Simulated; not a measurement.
## Structure search for Be₃Zn₂Se₅

Computed with an electronic-structure code, DFT PBE, scalar-relativistic, plane waves, PAW. All cells share a 420 eV cutoff and Γ-centred k meshes spaced at most about 0.3 Å⁻¹ (2π included). No spin polarisation.

Formation energies are uncorrected and refer to the elements' standard structures at the same level.

Temperature and zero-point effects are left out. Only the structures computed here compete, so a lower one can exist. Kohn–Sham gaps at this level usually fall short of measured ones. The reference form of Se is held partly by dispersion forces, which this level lacks.

Invented guesses were relaxed alike, and ends that match in structure were merged. ΔE counts from the first row. Coordination counts Se atoms around Be and Zn (those within 1.25 times the shortest such distance or 1.15 times the sum of covalent radii, 1.27 where that leaves under three). The ends were matched against large subsets of the Crystallography Open Database and the Materials Project, so a missing match doesn't prove that a structure is unreported.

```json
{"#": "1", "reached from": "Be and Zn ordered on zinc blende sites", "type and space group": "Imm2 (No. 44)", "atoms": "10", "Å³/atom": "19.7", "coordination": "Be 4, Zn 4", "ΔE (meV/atom)": "0", "gap on mesh (eV)": "2.38", "in databases": "no match"}
{"#": "2", "reached from": "Be and Zn ordered on zinc blende sites", "type and space group": "I-4m2 (No. 119)", "atoms": "10", "Å³/atom": "19.7", "coordination": "Be 4, Zn 4", "ΔE (meV/atom)": "2", "gap on mesh (eV)": "2.48", "in databases": "no match"}
{"#": "3", "reached from": "Be and Zn ordered on zinc blende sites", "type and space group": "I-4m2 (No. 119)", "atoms": "10", "Å³/atom": "19.7", "coordination": "Be 4, Zn 4", "ΔE (meV/atom)": "3", "gap on mesh (eV)": "2.36", "in databases": "no match"}
```

The first two are tied within the noise. The first: Space group Imm2 (No. 44), orthorhombic, a = 3.806 Å, b = 19.180 Å, c = 5.388 Å. Be on a site of symmetry m is surrounded by 4 Se at 2.23–2.29 Å; Be on a site of symmetry mm2 has 4 Se at 2.25–2.30 Å; around Zn lie 4 Se at 2.43–2.46 Å; Se on a site of symmetry m has 1 Be at 2.23 Å and 3 Zn at 2.43–2.46 Å; Se on a second site of symmetry m has 3 Be at 2.25–2.29 Å and 1 Zn at 2.46 Å; 1 more site not described. Its energy over the elements is −0.736 eV/atom. It lies below the elements, which doesn't yet make it stable against other compounds or structures. An observed structure of this formula, if there is one, may be missing.

```cif
data_structure
_symmetry_space_group_name_H-M 'P 1'
_symmetry_Int_Tables_number 1
_cell_length_a 10.1415
_cell_length_b 10.1415
_cell_length_c 10.1415
_cell_angle_alpha 158.368
_cell_angle_beta 37.963
_cell_angle_gamma 149.187
_cell_volume 196.69
loop_
_atom_site_label
_atom_site_type_symbol
_atom_site_fract_x
_atom_site_fract_y
_atom_site_fract_z
_atom_site_occupancy
Be1 Be 0.59018 0.99757 0.59261 1
Be2 Be 0.99362 0.99362 0.00000 1
Be3 Be 0.40496 0.99757 0.40739 1
Zn1 Zn 0.80449 0.00009 0.80439 1
Zn2 Zn 0.19570 0.00009 0.19561 1
Se1 Se 0.47263 0.78084 0.69179 1
Se2 Se 0.64069 0.73224 0.90845 1
Se3 Se 0.82379 0.73224 0.09155 1
Se4 Se 0.08905 0.78084 0.30821 1
Se5 Se 0.23489 0.73489 0.50000 1
```

The second: Space group I-4m2 (No. 119), tetragonal, a = 3.801 Å, c = 27.276 Å. Around Be on a site of symmetry -4m2 lie 4 Se at 2.27 Å; Be on a site of symmetry 2mm is surrounded by 4 Se at 2.27–2.28 Å; around Zn lie 4 Se at 2.45 Å; Se on a site of symmetry 2mm has 2 Be at 2.27 Å and 2 Zn at 2.45 Å; 2 more sites not described. Counting Se atoms around Be and Zn, the first and the second both have Be 4, Zn 4. Shaken at random and relaxed again, row 1 came back. Shaken at random and relaxed again, row 2 came back. Shaken at random and relaxed again, row 3 came back. Cells without such a test can be saddle points.

```xyz
10
Lattice="-1.9005 1.9005 13.6381 1.9005 -1.9005 13.6381 1.9005 1.9005 -13.6381" Properties=species:S:1:pos:R:3 pbc="T T T"
Be    0.0000    0.0000   13.6381
Be    0.0000    0.0000   19.1982
Be    0.0000    0.0000    8.0781
Zn    0.0000    0.0000   24.4935
Zn    0.0000    0.0000    2.7828
Se    1.9005    0.0000   12.3987
Se    1.9005    0.0000    1.2394
Se    0.0000    1.9005    4.3251
Se    1.9005    0.0000    6.8191
Se    0.0000    1.9005    9.3131
```
